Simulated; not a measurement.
# Notes on YbCuSi

```
CELL_PARAMETERS angstrom
2.09066 3.64449 0.02932
-2.12338 3.66338 0.02022
0.01575 0.04952 7.35448
ATOMIC_POSITIONS crystal
Yb 0.98324 0.96824 0.99537
Yb 0.03024 0.94035 0.47809
Cu 0.29765 0.34380 0.29515
Cu 0.61638 0.61820 0.76937
Si 0.30492 0.31248 0.73788
Si 0.62380 0.65398 0.25934
```

Level: r2SCAN, collinear spin; 500 eV; 5×5×3 (shifted by 0.5, 0.5, 0 steps) mesh; fermi-dirac occupations (width 0.1416 eV); the program, fixed geometry.

No atom carries over 0.3 μB, and the net moment is 0.04 μB a cell; the state need not be the lowest.

(1) What happens at the Fermi level?

(2) Which element gives electrons and which takes them?

(3) Is the cell too large or too small?

(4) Is it stable against the elements?

(5) Which atom feels the largest force, and which way?

Origin: a strained cell with displaced atoms, so it need not be a known compound. Caveats: the k mesh is coarse if the cell is a metal; atoms or cell far from equilibrium; f levels without a U or exact exchange are poorly placed.

## Answers

(1) It is a metal, with about 5.5 states/eV a cell as the mean within 0.25 eV of the Fermi level, mostly Yb f (35 %), Si p (32 %) and Yb d (21 %).

(2) Bader charges in e: Yb +1.43 to +1.49, Si -0.99 to -0.88, Cu -0.53. In the mean Yb gives up most and Si takes most.

(3) The pressure is -0.8 GPa (compression positive), so with the atoms held at these fractions the cell would first shrink; the forces are large, so a full relaxation may end otherwise. The principal stresses -3.6, -1.1, 2.4 GPa differ, so its shape would change too.

(4) -0.44 eV an atom against the elements' usual phases (free molecules for gases, crystals otherwise, with no correction for O₂ or N₂), so it is bound against them; other compounds may still compete. Relaxing would lower it.

(5) The largest is on Yb2: 2.75 eV/Å, components (-1.87, -0.34, 1.98). It makes 143° with the line to a nearest neighbour, Cu3 at 2.58 Å, pointing away from it.

Time and hardware: the run behind this (6 atoms in its input) took 4.5 min on 2 threads (processor not recorded). The program was a development build.
